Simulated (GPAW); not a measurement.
NbW:

```
Nb W
1.0
     0.00000    2.67328    2.67328
     2.67328    0.00000    2.67328
     2.67328    2.67328    0.00000
Nb W
1 1
Cartesian
  0.0000 0.0000 0.0000
  2.6733 2.6733 2.6733
```

The cell was built by a generator and needn't be a form met in nature.

- Program: GPAW 26.7.0
- Task: relaxation of cell and atoms
- Functional: LDA
- Potentials or basis: the program's PAW data sets (release 1.2.1) made for this functional
- Cutoff: 600 eV
- Basis: pw
- k mesh: 6 × 6 × 6
- Occupations: fermi-dirac, width 0.05 eV
- Spin: no spin polarisation

At the start: pressure -9.6 GPa; volume 19.10 Å³/atom.

**Question.** How do energy, volume and symmetry change on relaxing?

**Answer.** Over 4 steps the energy falls by 35.2 meV/atom and the volume is 18.03 Å³/atom (-5.6 %); space group Fm-3m (No. 225, to 0.05 Å).

The path:
```
step  energy change (eV)  largest force (eV/Å)  pressure (GPa)  volume (Å³)
   1              0.0000                0.0000           -9.60        38.21
   2             -0.0457                0.0000           -5.85        37.28
   3             -0.0703                0.0000            0.46        35.96
   4             -0.0703                0.0000           -0.02        36.06
```

Final structure:
```
Nb W
1.0
     0.00000    2.62210    2.62210
     2.62210    0.00000    2.62210
     2.62210    2.62210    0.00000
Nb W
1 1
Direct
  0.00000 0.00000 0.00000
  0.50000 0.50000 0.50000
```

Caveat: the real-space grid changes only in steps as the cell moves.

The LDA cell relaxation behind this (2 atoms in its input) took 41 s on one thread of Arm Neoverse V2. The host was shared with other jobs.
